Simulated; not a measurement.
Predict the output of the script below (unnamed code's Python interface).

The script, `prototypes_znga3.py`:
```python
import csv

import dft as az
import numpy as np
import spglib

SETTINGS = {
    'scf_tol': 1e-08,
    'xc': 'lda',
    'cutoff_ev': 460,
    'kspacing': 0.3,
    'filling': 'fermi_dirac',
    'sigma': 0.1,
}


def cu3au(first, second, a):
    return (
        az.Lattice.cubic(a)
        .space_group(221)
        .atom(first, (0, 0, 0))
        .atom(second, (0, 0.5, 0.5))
    )


def fe3al(a_site, b_site, a):
    return (
        az.Lattice.fcc(a)
        .space_group(225)
        .atom(a_site, (0, 0, 0))
        .atom(b_site, (0.5, 0.5, 0.5))
        .atom(b_site, (0.25, 0.25, 0.25))
        .primitive()
    )


def reo3(A, B, a):
    return (
        az.Lattice.cubic(a)
        .space_group(221)
        .atom(A, (0, 0, 0))
        .atom(B, (0.5, 0, 0))
    )


def solve(name, crystal):
    calc = (
        crystal.calculation()
        .scf(tolerance=SETTINGS['scf_tol'])
        .functional(SETTINGS['xc'])
        .basis(SETTINGS['cutoff_ev'])
        .kpoints(spacing=SETTINGS['kspacing'])
        .occupations(SETTINGS['filling'], width=SETTINGS['sigma'])
        .stress()
        .band_table()
    )
    calc = calc.relax(force_tolerance=0.02, max_steps=60, cell=True)
    return calc.run()


def space_group(outcome):
    sites = outcome.report['lattice']['sites']
    kinds = sorted({site['symbol'] for site in sites})
    cell = (outcome.lattice.cell_ang, [site['position_frac'] for site in sites], [kinds.index(site['symbol']) for site in sites])
    return spglib.get_spacegroup(cell, symprec=0.01)


def pressure_gpa(outcome):
    return float(np.trace(outcome.report['stress_gpa']) / 3)

phases = {}
phases['Cu3Au'] = cu3au('Zn', 'Ga', 4.07)
phases['Fe3Al'] = fe3al('Zn', 'Ga', 6.46)
phases['ReO3'] = reo3('Zn', 'Ga', 4.44)

done = {}
for name, crystal in phases.items():
    try:
        done[name] = solve(name, crystal)
    except az.NonConvergedError as error:
        print(name, 'did not converge:', str(error)[:120])

energy = {name: o.report['energy_sigma0_ev'] / len(o.lattice.sites) for name, o in done.items()}
lowest = min(energy.values())
rows = [(name, len(o.lattice.sites), 1000 * (energy[name] - lowest), space_group(o), pressure_gpa(o)) for name, o in done.items()]
rows.sort(key=lambda row: row[2])
with open('prototypes.csv', 'w', newline='') as handle:
    writer = csv.writer(handle)
    writer.writerow(['phase', 'atoms', 'dE (meV/atom)', 'space group', 'P (GPa)'])
    writer.writerows([round(v, 4) if isinstance(v, float) else v for v in row] for row in rows)
print(open('prototypes.csv').read())
print('lowest in energy:', rows[0][0])
```

```console
$ python prototypes_znga3.py
DeckWarning: relax.cell: scf.convergence.dr2_threshold = 1e-8 eV is looser than the 4e-10 eV advised for a relaxation that steers and ends on the stress (1e-10 eV for each atom of the cell: 4). What an SCF threshold leaves in a stress goes as its square root, [...]
phase,atoms,dE (meV/atom),space group,P (GPa)
Cu3Au,4,0.0,Pm-3m (221),-0.0297
Fe3Al,4,68.1662,Fm-3m (225),-0.0083
ReO3,4,545.953,Pm-3m (221),-0.0344

lowest in energy: Cu3Au
```
(Warnings from the package without file and line, shortened.)

For the metals among these phases the mesh is modest: differences between phases can be off by up to 40 meV an atom. Pressure is positive in compression. The cells are built on prototypes, so most aren't the phase found in nature. Rows bear the name of their start, and a relaxation keeps or raises the symmetry. Differences under about 40 meV an atom lie within the error of mesh and functional. Wall time of the script: 36 s on 1 thread of Arm Neoverse V1 (shared host), peak memory 0.46 GiB.

(Lines on the test bed's own set-up are left out of the output.)
